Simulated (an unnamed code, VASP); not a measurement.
One calculation of InGaN2, two programs

```
Ga N In
1.0
     3.34001    0.00000    0.00000
     0.00000    3.34001    0.00000
     0.00000    0.00000    4.72278
Ga N In
1 2 1
Direct
  0.00000 0.00000 0.00000
  0.00000 0.50000 0.21938
  0.50000 0.00000 0.78062
  0.50000 0.50000 0.50000
```

Change from the starting cell: uniaxial_z strain -1.4%.

Alike in both runs: task single point; functional r2SCAN; k mesh 8 × 8 × 6; no spin polarisation.

|  | VASP | unnamed code |
| --- | --- | --- |
| version | VASP 6.6.1 | unnamed code |
| potentials or method | VASP PAW PBE potentials, release 64 (Ga_d, N, In_d) | plane waves, PAW |
| plane-wave cutoff (eV) | 520 | 500 |
| occupations | gaussian, width 0.01 eV | fixed |
| valence electrons in the cell | 36 | 36 |

|  | VASP | unnamed code | unnamed code less VASP |
| --- | --- | --- | --- |
| gap on the k mesh at the Fermi level (eV) | 0.74 | 0.72 | -0.015 |
| pressure (GPa) | 3.1 | 2.5 | -0.60 |
| largest component of the traceless stress (GPa) | 0.81 | 0.87 | +0.061 |
| rms of the force components (eV/Å) | 0.009 | 0.000 | -0.0092 |

Caveats: the PAW data sets were made with another functional, which shifts forces and pressure a little (VASP); spin-orbit coupling is left out, which moves the levels of the heavy elements.
